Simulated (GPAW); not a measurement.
# AlCu (F-43m) in GPAW: convergence with smearing function

Aim: find how far smearing function must go before the results for AlCu settle, at r2SCAN. This setting moves, with any that are tied to it; all else stays.

Program: GPAW 26.7.0. These are calculated values, not measurements. Logs are shortened: lines on timing, memory, paths and dates and some standing lists are left out, and cuts for length are marked. The log counts tension as positive stress, the text compression.

### 1 Starting point

It takes space group F-43m (No. 216, cubic). The conventional cell has a = 4.514 Å, b = 4.514 Å, c = 4.514 Å, α = 90.00°, β = 90.00°, γ = 90.00°. Around Al (site symmetry -43m) lie 4 Cu at 1.95 Å. Cu (site symmetry -43m) has 4 Al at 1.95 Å as nearest neighbours.

The cell was built by a generator and needn't be a form met in nature.

### 2 With smearing function fermi-dirac

Input file run.py:

```python
from ase.dft.bandgap import bandgap
from ase.io import read, write
from ase.units import GPa
from gpaw import GPAW, PW

atoms = read('POSCAR')

calc = GPAW(mode=PW(600),
            xc='MGGA_X_R2SCAN+MGGA_C_R2SCAN',
            kpts={'size': (10, 10, 10), 'gamma': True},
            occupations={'name': 'fermi-dirac', 'width': 0.1},
            nbands=17,
            convergence={'density': 1e-05, 'energy': 1e-05},
            maxiter=100,
            txt='gpaw.txt')
atoms.calc = calc
energy = atoms.get_potential_energy()
forces = atoms.get_forces()
stress = atoms.get_stress()
calc.write('gs.gpw')
write('result.traj', atoms)
print(f'Energy: {energy:.6f} eV')
print('Forces (eV/A):')
print(forces.round(4))
print('Stress (GPa):', (stress / GPa).round(3))
print('Fermi level:', round(calc.get_fermi_level(), 4), 'eV')
print(f'Gap: {bandgap(calc)[0]:.4f} eV, direct: {bandgap(calc, direct=True)[0]:.4f} eV')
```

Input file POSCAR:

```
AlCu
1.0
    0.0000000000      2.2567672800      2.2567672800
    2.2567672800      0.0000000000      2.2567672800
    2.2567672800      2.2567672800      0.0000000000
Al Cu
1 1
Direct
    0.7500000000      0.7500000000      0.7500000000
    0.0000000000      0.0000000000      0.0000000000
```

Potentials or basis: GPAW PAW data sets (gpaw-data 1.2.1), pw.

The run is started by

```
> OMP_NUM_THREADS=1 python run.py
```

gpaw.txt:

```text
__  _  _
 | _ |_)|_||  |
 |__||  | ||/\| - 26.7.0

Input parameters:
  mode=PW(ecut=600.0),
  convergence={'density': 1e-05, 'energy': 1e-05},
  kpts=MonkhorstPack(size=(10, 10, 10), gamma=True),
  maxiter=100,
  nbands=17,
  occupations=Occupations(name='fermi-dirac', width=0.1),
  xc=XC(name='MGGA_X_R2SCAN+MGGA_C_R2SCAN')

Diagonalizing LCAO Hamiltonian
Converting LCAO to pw mode

                  Al

       Cu

Atoms  # Å, Bohr magnetons
|   | symbol |        x |        y |        z |    initial magnetic moments |
|---|--------|----------|----------|----------|-----------------------------|
| 0 |     Al | 3.385151 | 3.385151 | 3.385151 | ( 0.0000,  0.0000,  0.0000) |
| 1 |     Cu | 0.000000 | 0.000000 | 0.000000 | ( 0.0000,  0.0000,  0.0000) |

Unit cell  # Å
| periodic |        x |        y |        z |  lengths |    angles |
|----------|----------|----------|----------|----------|-----------|
|      yes | 0.000000 | 2.256767 | 2.256767 | 3.191551 | 60.000000 |
|      yes | 2.256767 | 0.000000 | 2.256767 | 3.191551 | 60.000000 |
|      yes | 2.256767 | 2.256767 | 0.000000 | 3.191551 | 60.000000 |

Number of symmetries: 24
Symmetry operations  # r_c * U_cc + t_c -> r_c
|    | kind |            matrix            |
|----|------|------------------------------|
|  0 |  E   |  1, 0, 0,  0, 1, 0,  0, 0, 1 |
|  1 |  σ   |  1, 0, 0,  0, 0, 1,  0, 1, 0 |
|  2 |  σ   |  1, 0,-1,  0, 1,-1,  0, 0,-1 |
|  3 |  C3  |  1, 0,-1,  0, 0,-1,  0, 1,-1 |
|  4 |  C3  |  1,-1, 0,  0,-1, 1,  0,-1, 0 |
|  5 |  σ   |  1,-1, 0,  0,-1, 0,  0,-1, 1 |
|  6 |  σ   |  0, 1, 0,  1, 0, 0,  0, 0, 1 |
|  7 |  C3  |  0, 1, 0,  0, 0, 1,  1, 0, 0 |
|  8 |  C2  |  0, 1,-1,  1, 0,-1,  0, 0,-1 |
|  9 |  S4  |  0, 1,-1,  0, 0,-1,  1, 0,-1 |
| 10 |  C3  |  0, 0, 1,  1, 0, 0,  0, 1, 0 |
| 11 |  σ   |  0, 0, 1,  0, 1, 0,  1, 0, 0 |
| 12 |  S4  |  0, 0,-1,  1, 0,-1,  0, 1,-1 |
| 13 |  C3  |  0, 0,-1,  0, 1,-1,  1, 0,-1 |
| 14 |  S4  |  0,-1, 1,  1,-1, 0,  0,-1, 0 |
| 15 |  C2  |  0,-1, 1,  0,-1, 0,  1,-1, 0 |
| 16 |  C3  |  0,-1, 0,  1,-1, 0,  0,-1, 1 |
| 17 |  S4  |  0,-1, 0,  0,-1, 1,  1,-1, 0 |
| 18 |  S4  | -1, 1, 0, -1, 0, 1, -1, 0, 0 |
| 19 |  C3  | -1, 1, 0, -1, 0, 0, -1, 0, 1 |
| 20 |  C3  | -1, 0, 1, -1, 1, 0, -1, 0, 0 |
| 21 |  S4  | -1, 0, 1, -1, 0, 0, -1, 1, 0 |
| 22 |  σ   | -1, 0, 0, -1, 1, 0, -1, 0, 1 |
| 23 |  C2  | -1, 0, 0, -1, 0, 1, -1, 1, 0 |

BZ-sampling:
  Number of BZ points: 1000
  Number of IBZ points: 47

  Monkhorst-Pack size: [10, 10, 10]
  Monkhorst-Pack shift: [0.05, 0.05, 0.05]

K-points  # in reciprocal-cell coordinates
|     |                                coordinates |     weight |
|-----|--------------------------------------------|------------|
|   0 | (  0.00000000,   0.00000000,   0.00000000) | 0.00100000 |
|   1 | (  0.10000000,   0.10000000,   0.00000000) | 0.00600000 |
|   2 | (  0.10000000,   0.10000000,   0.10000000) | 0.00800000 |
|   3 | (  0.20000000,   0.10000000,   0.10000000) | 0.01200000 |
|   4 | (  0.20000000,   0.20000000,   0.00000000) | 0.00600000 |
|   5 | (  0.20000000,   0.20000000,   0.10000000) | 0.02400000 |
|   6 | (  0.20000000,   0.20000000,   0.20000000) | 0.00800000 |
|   7 | (  0.30000000,   0.20000000,   0.10000000) | 0.02400000 |
|   8 | (  0.30000000,   0.20000000,   0.20000000) | 0.02400000 |
|   9 | (  0.30000000,   0.30000000,   0.00000000) | 0.00600000 |
| ... |                                            |            |
|  46 | (  0.50000000,   0.50000000,   0.50000000) | 0.00400000 |

Plane wave coefficients: 785
Cutoff: 600.0 eV

Spin-components: 1 (collinear spins)
Bands:           17
Projectors:      11
Spin-degeneracy: 2
Datatype:        complex128

Parallelization:
  kpt:    1
  domain: 1
  band:   1

Density:
  Valence electrons: 14.0
  Components: 1
  Grid points: [20 20 20]
  Charge: 0.0  # |e|

Potential:
  Grid points: [20 20 20]

species:
  Al:
    name:    Aluminium
    Z:       13.0
    valence: 3
    core:    10
    charge:  0.0  # [|e|]
    compensation charges:
      type: gauss
      rc: 0.34  # [Å]
      lmax: 2
    cutoffs:
      filter: 1.91  # [Å]
      core: 2.36  # [Å]
    projectors
    | kind |    occ | energy [eV] | rcut [Å] |
    |------|--------|-------------|----------|
    |   3s |  2.000 |      -7.753 |    1.085 |
    |   3p |  1.000 |      -2.712 |    1.085 |
    |    s |        |      19.459 |    1.085 |
    |    p |        |      24.499 |    1.085 |
    |    d |        |       0.000 |    1.085 |

    Using partial waves for Al as LCAO basis

  Cu:
    name:    Copper
    Z:       29.0
    valence: 11
    core:    18
    charge:  0.0  # [|e|]
    compensation charges:
      type: gauss
      rc: 0.33  # [Å]
      lmax: 2
    cutoffs:
      filter: 2.06  # [Å]
      core: 2.43  # [Å]
    projectors
    | kind |    occ | energy [eV] | rcut [Å] |
    |------|--------|-------------|----------|
    |   4s |  1.000 |      -4.609 |    1.164 |
    |   4p |  0.000 |      -0.698 |    1.164 |
    |   3d | 10.000 |      -5.039 |    1.058 |
    |    s |        |      22.603 |    1.164 |
    |    p |        |      26.513 |    1.164 |
    |    d |        |      22.172 |    1.058 |

    Using partial waves for Cu as LCAO basis

Reference energy: -51624.875106  # eV

eigensolver:
  PPCG
  Converge bands: occupied
  niter=2

density mixing:
  MSR1-Mixer
  Pratt-step length: 0.05
  Maximum mixing coefficient: 0.75
  Old densities: 10
  SVD Regularization: 0.005
  Good broyden scale: 1.0
  Trust region scale: 1.0
  Backstep threshold: 4.0
  History deletion threshold: 6.0
  Fourier metric: weight=20.0, sigma=0.015

occupation numbers:
  Fermi-Dirac:
    width: 0.1000  # eV

poisson solver:
  ecut: 4800.0  # eV

xc functional:
  name: MGGA_X_R2SCAN+MGGA_C_R2SCAN with 2 nearest neighbor stencil

convergence criteria:
- Maximum integral of absolute [dens]ity change: 1e-05 electrons / valence electron
- Maximum [total energy] change in last 3 cyles: 1e-05 eV / valence electron
- Maximum integral of absolute [eigenst]ate change: 4e-08 eV^2 / valence electron
maximum number of iterations: 100

SCF iterations
|iter     | |      energy | eigst |  dens |
|---------|-|-------------|-------|-------|
|iter:   1| |  -13.176750 | +0.43 |       |
|iter:   2| |  -11.866250 | -1.36 | -0.88 |
|iter:   3| |  -11.207565 | -1.84 | -1.04 |
|iter:   4| |  -11.077349 | -2.38 | -1.35 |
|iter:   5| |  -11.036401 | -1.92 | -1.64 |
|iter:   6| |  -11.038481 | -3.15 | -2.36 |
|iter:   7| |  -11.038105 | -4.48 | -2.63 |
|iter:   8| |  -11.038095 | -5.80 | -3.29 |
|iter:   9| |  -11.038096c| -7.20 | -3.91 |
|iter:  10| |  -11.038096c| -7.95c| -4.40 |
|iter:  11| |  -11.038096c| -7.98c| -5.18c|

Converged in 11 steps
Energy contributions relative to reference atoms: (reference = -51624.875106)

Energy contributions:
  Kinetic:          55.189278
  Coulomb:         -42.374508
  Zero:              0.032138
  External:          0.000000
  Xc:              -23.873478
  Entropy:          -0.023053
  Spinorbit:         0.000000
  ----------------------------
  Free energy:     -11.049622
  Extrapolated:    -11.038096

dipole moment: (-7.030193, -7.030193, -7.030193)  # |e|*Ang

Fermi level: 10.108
Eigenvalues  # (at kpt = [0.000, 0.000, 0.000])
| band index |      eig [eV] | occ [0-2] |
|------------|---------------|-----------|
|          0 |        -2.558 |     2.000 |
|          1 |         3.537 |     2.000 |
|          2 |         3.537 |     2.000 |
|          3 |         3.537 |     2.000 |
|          4 |         4.152 |     2.000 |
|          5 |         4.152 |     2.000 |
|          6 |        17.918 |     0.000 |
|          7 |        17.918 |     0.000 |
|          8 |        17.918 |     0.000 |
|          9 |        20.800 |     0.000 |
|         10 |        20.800 |     0.000 |
|         11 |        20.800 |     0.000 |
|         12 |        26.126 |     0.000 |
|         13 |        26.126 |     0.000 |
|        ... |               |           |
|         16 |        28.445 |     0.000 |

No gap
No difference between direct/indirect transitions

Forces  # eV/Ang
|        x |        y |        z |
|----------|----------|----------|
| -0.00000 |  0.00000 | -0.00000 |  # Al   0
|  0.00000 | -0.00000 |  0.00000 |  # Cu   1

Stress tensor  # eV/Ang^3
|         x |         y |         z |
|-----------|-----------|-----------|
| -0.710312 | -0.000000 | -0.000000 |
| -0.000000 | -0.710312 |  0.000000 |
| -0.000000 |  0.000000 | -0.710312 |

# Writing to gs.gpw (mode='')
```

Run time: 40 s. Hardware: 1 thread of Arm Neoverse V1, shared host; peak memory 0.25 GiB.

Results:

- Free energy: -11.0496 eV
- Pressure: 113.8 GPa
- Band gap on the k mesh: none (metal or under the smearing width)

### 3 With smearing function gaussian

Edit run.py of step 2 so:

```diff
@@ -10,3 +10,3 @@
             kpts={'size': (10, 10, 10), 'gamma': True},
-            occupations={'name': 'fermi-dirac', 'width': 0.1},
+            occupations={'name': 'methfessel-paxton', 'order': 0, 'width': 0.1},
             nbands=17,
```

POSCAR is that of step 2.

Potentials or basis: GPAW PAW data sets (gpaw-data 1.2.1), pw.

The run is started by

```
> OMP_NUM_THREADS=1 python run.py
```

Run time: 38 s. Hardware: 1 thread of Arm Neoverse V1, shared host; peak memory 0.25 GiB.

Results (log left out):

| Property | Result |
| --- | --- |
| Free energy | -11.0391 eV |
| Pressure | 113.8 GPa |
| Band gap on the k mesh | none (metal or under the smearing width) |

### 4 With smearing function marzari-vanderbilt

Edit run.py of step 3 so:

```diff
@@ -10,3 +10,3 @@
             kpts={'size': (10, 10, 10), 'gamma': True},
-            occupations={'name': 'methfessel-paxton', 'order': 0, 'width': 0.1},
+            occupations={'name': 'marzari-vanderbilt', 'width': 0.1},
             nbands=17,
```

POSCAR is that of step 3.

The run is started by

```
> OMP_NUM_THREADS=1 python run.py
```

It took 38 s on 1 thread of Arm Neoverse V1, shared host; peak memory 0.25 GiB.

Results (log left out):

```
Free energy            : -11.0370 eV
Pressure               : 113.8 GPa
Band gap on the k mesh : none (metal or under the smearing width)
```

### 5 With smearing function methfessel-paxton

Edit run.py of step 4 so:

```diff
@@ -10,3 +10,3 @@
             kpts={'size': (10, 10, 10), 'gamma': True},
-            occupations={'name': 'marzari-vanderbilt', 'width': 0.1},
+            occupations={'name': 'methfessel-paxton', 'width': 0.1, 'order': 1},
             nbands=17,
```

POSCAR is that of step 4.

The run is started by

```
> OMP_NUM_THREADS=1 python run.py
```

It took 38 s on 1 thread of Arm Neoverse V1, shared host; peak memory 0.25 GiB.

Results (log left out):

```yaml
Free_energy: -11.0373 eV
Pressure: 113.8 GPa
Band_gap_on_the_k_mesh: none (metal or under the smearing width)
```

### 6 With smearing function tetrahedron-method

Edit run.py of step 5 so:

```diff
@@ -10,3 +10,3 @@
             kpts={'size': (10, 10, 10), 'gamma': True},
-            occupations={'name': 'methfessel-paxton', 'width': 0.1, 'order': 1},
+            occupations={'name': 'tetrahedron-method'},
             nbands=17,
```

POSCAR is that of step 5.

Potentials or basis: GPAW PAW data sets (gpaw-data 1.2.1), pw.

The run is started by

```
> OMP_NUM_THREADS=1 python run.py
```

Run time: 39 s. Hardware: 1 thread of Arm Neoverse V1, shared host; peak memory 0.25 GiB.

It converged, with:

```
Free energy            : -10.8774 eV
Pressure               : 114.6 GPa
Band gap on the k mesh : none (metal or under the smearing width)
```

### 7 With smearing function improved-tetrahedron-method

Edit run.py of step 6 so:

```diff
@@ -10,3 +10,3 @@
             kpts={'size': (10, 10, 10), 'gamma': True},
-            occupations={'name': 'tetrahedron-method'},
+            occupations={'name': 'improved-tetrahedron-method'},
             nbands=17,
```

POSCAR is that of step 6.

The run is started by

```
> OMP_NUM_THREADS=1 python run.py
```

Wall time 39 s (1 thread of Arm Neoverse V1, shared host); peak memory 0.25 GiB.

It converged, with:

```yaml
Free_energy: -11.0396 eV
Pressure: 113.8 GPa
Band_gap_on_the_k_mesh: none (metal or under the smearing width)
```

### 8 The series at a glance

```
          smearing function  energy less the tightest run, at zero smearing (meV/atom)  pressure (GPa)  SCF cycles  CPU time (s)  peak memory (GiB)
                fermi-dirac                                                       0.78          113.80          11            40               0.25
                   gaussian                                                       1.18          113.80          11            38               0.25
         marzari-vanderbilt                                                       1.31          113.77          11            38               0.25
          methfessel-paxton                                                       1.11          113.79          11            38               0.25
         tetrahedron-method                                                      81.14          114.63          11            39               0.25
improved-tetrahedron-method                                                       0.00          113.84          11            39               0.25
```

Not settled before the last step: the energy (to 1 meV/atom), the pressure (to 0.1 GPa). Narrower smearing needs a denser k mesh, so at a fixed mesh the narrowest width isn't the most accurate. The tightest run that finished is the yardstick and may itself not be fully converged.

Caveats: with this Cu data set, volumes or pressures lay over 1.5 % or 2 GPa off other programs in two to four cells of ten; the pressure on the cell as given is tens of GPa; the PAW data sets were made with another functional, which shifts forces and pressure a little.
